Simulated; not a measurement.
All numbers below come from DFT PBE, scalar-relativistic, plane waves, PAW. All cells share a 420 eV cutoff and Γ-centred k meshes spaced at most about 0.3 Å⁻¹ (about 0.25 or finer for metals, 2π included). Spin is collinear in cells that carry moments; the others ran without spin or lost their moments.

These are static total energies at zero pressure.

Question: Which of these relaxed structures of BeZn4O is the lowest in energy?
A.
(no moments)
Space group F-43m (No. 216). a = 6.969 Å, b = 6.969 Å, c = 6.969 Å, α = 90.00°, β = 90.00°, γ = 90.00°
```
atom  site  symmetry       x       y       z
  Be    4a      -43m  0.0000  0.0000  0.0000
  Zn   16e       .3m  0.1252  0.3748  0.1252
   O    4d      -43m  0.2500  0.2500  0.7500
```

B.
(parallel moments up to 0.5 μB)
Space group P6/mmm (No. 191). a = 4.485 Å, b = 4.485 Å, c = 4.731 Å, α = 90.00°, β = 90.00°, γ = 120.00°
| atom | site | symmetry | x | y | z |
| --- | --- | --- | --- | --- | --- |
| Be | 1a | 6/mmm | 0.0000 | 0.0000 | 0.0000 |
| Zn | 4h | 3m. | 0.3333 | 0.6667 | 0.7511 |
| O | 1b | 6/mmm | 0.0000 | 0.0000 | 0.5000 |

Answer: B. The other, A, lies 76 meV/atom higher. Counting Be or Zn atoms around O (for each partner element, those within 1.25 times its shortest distance or 1.15 times the sum of covalent radii, where it is the nearest in units of that sum or under 1.3; the shortest distance is added where it is long for a bond): B has O 2 from 2.4 Å; A has O 12 from 2.9 Å. Both come from invented guesses. The lowest form computed isn't among them: it has space group P4/mmm (No. 123), 13.7 Å³/atom and lies 0.46 eV/atom below the best shown. Even the lowest of the cells shown lies +0.38 eV/atom against the elements.

Another magnetic order may lie lower. Cells relaxed within their symmetry can be saddle points. Some structure types and database cells were kept out of the candidates from the start, so a known form may be missing.
